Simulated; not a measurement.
A crystal relaxed with r2SCAN in a plane-wave code has space group Pmm2 (No. 25) and a = 3.943 Å, b = 4.878 Å, c = 6.887 Å.

```json
{"atom": "In", "site": "1a", "x": "0.0000", "y": "0.0000", "z": "0.3364"}
{"atom": "Y", "site": "1c", "x": "0.5000", "y": "0.0000", "z": "0.8335"}
{"atom": "Y", "site": "1d", "x": "0.5000", "y": "0.5000", "z": "0.1724"}
{"atom": "Y", "site": "1b", "x": "0.0000", "y": "0.5000", "z": "0.6590"}
{"atom": "Xx", "site": "1b", "x": "0.0000", "y": "0.5000", "z": "0.3329"}
{"atom": "Xx", "site": "1d", "x": "0.5000", "y": "0.5000", "z": "0.8333"}
{"atom": "Xx", "site": "1c", "x": "0.5000", "y": "0.0000", "z": "0.1708"}
{"atom": "Xx", "site": "1a", "x": "0.0000", "y": "0.0000", "z": "0.6618"}
```

r2SCAN gives a direct gap of 1.14 eV at Γ. The HSE06 gap is indirect, 1.70 eV (S to Γ), below the direct gap of 1.74 eV at Γ. Meshes: r2SCAN 6×6×4, HSE06 4×4×2. r2SCAN's ε∞ is 7.3, 6.4 and 6.1 along x, y and z.

Q: Which element is Xx?
A. N
B. Sb
C. P
D. As

A: A. Xx is N: an ordered 8-atom cell of Y3InN4 on the wurtzite lattice (Pmm2) (no longer in that coordination). Around In lie 5 N at 2.24–2.44 Å; around Y lie 5 N at 2.30–2.44 Å; around Y lie 5 N at 2.26–2.44 Å; around Y lie 5 N at 2.25–2.44 Å; around N lie 3 Y at 2.25–2.26 Å and 2 In at 2.44 Å; around N lie 5 Y at 2.31–2.44 Å; around N lie 2 In at 2.28 Å and 3 Y at 2.32–2.44 Å; around N lie 1 In at 2.24 Å and 4 Y at 2.30–2.44 Å.

All values are calculated for a non-magnetic cell, which may be hypothetical.

No spin-orbit coupling is included; it can move band edges with weight on the heavy atoms by tenths of an eV.

The meshes of the hybrids are coarse, so their gaps aren't converged to the digits shown.

For a response run the program warns that the ground state's bands aren't all converged, so ε∞ carries an extra error.

Cost: 7 timed runs behind this (inputs of 8 atoms) took 21 s to 1.9 min of wall time each (median 43 s), on 2 threads of AMD EPYC 7R13 (Zen 3), plus one NVIDIA H100 GPU for 3 of the runs. For example: r2SCAN single point, 29 s on 2 threads; HSE06 single point, 43 s on one NVIDIA H100 GPU, with 2 threads; r2SCAN relaxation, 1.8 min on 2 threads. Launch command of the longest: `dft run input.yaml --threads 2 --pin off --max-ram 29491MiB --backend cpu --events-out ev --progress --plain --runs-dir out`. This isn't a like-for-like benchmark. The hosts were shared, and the program was a development build.
